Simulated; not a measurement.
**O started at a second open point in β-Si3N4, 43 atoms, charge 0 (first site at 0.879, 0.486, 0.417 in fractions of the cell)**

All numbers come from an electronic-structure code (PAW, plane waves, no spin–orbit coupling) at the single k point (¼, ¼, ¼) without its symmetry partners. The atoms were relaxed with PBEsol in a fixed cell; other functionals are single points on those atoms unless said otherwise. The valence top and gap of the host come from its small cell on a dense mesh, with the band extrema sought between the mesh points, lined up by the mean potential, PBEsol gap 4.19 eV, HSE06 gap 5.76 eV, r²SCAN gap 4.98 eV.

Cell: a = 7.625 Å, b = 7.625 Å, c = 8.731 Å, α = 90.00°, β = 90.00°, γ = 120.00°.

Nearest atoms after relaxation, from the placed atom (for vacancies from the middle of the vacant sites): N at 1.51 Å, Si at 1.76 Å, Si at 2.03 Å, N at 2.19 Å, Si at 2.32 Å, N at 2.40 Å, N at 2.41 Å, Si at 2.59 Å.

Chemical potentials μ are those of reference phases of the elements at zero temperature by the same functional (the usual solids, diamond for C, grey Sn, and the molecules H2, N2, O2, F2, Cl2, Br2 and S8).

```tsv
functional	E(defect) − E(host) − Σ nμ + q·E_VBM (eV)	monopole (eV)	alignment (eV)	formation energy at E_F = VBM (eV)	moment (μB)	wall time, shared host
PBEsol	2.06	0.00	0.00	2.06	0 (no spin)	110 s on NVIDIA H100 (relaxation)
```

Question: Estimate the formation energy and moment that HSE06 gives on these atoms.

Answer: 2.60 eV at E_F = VBM, moment 0 (no spin). r²SCAN gives 2.51 eV.

HSE06 one-electron levels near the gap (the ten most localised at most), from the host's valence top:

| level (eV) | spin | filling | atoms sharing it | element of the atom with most weight |
| --- | --- | --- | --- | --- |
| -0.27 | both | 2.00 | 12.0 | N |
| 5.50 | both | 0.00 | 6.6 | N |

r²SCAN one-electron levels near the gap (the ten most localised at most), from the host's valence top:

```
level (eV)  spin  filling  atoms sharing it  element of the atom with most weight
     -0.24  both     2.00              11.5                                     N
      4.37  both     0.00               5.0                                     N
```

All elements are taken at their own reference at once; growth conditions shift these energies, within the limits that competing phases set.

One k point and a cell of this size can leave errors of several tenths of an eV in such numbers.
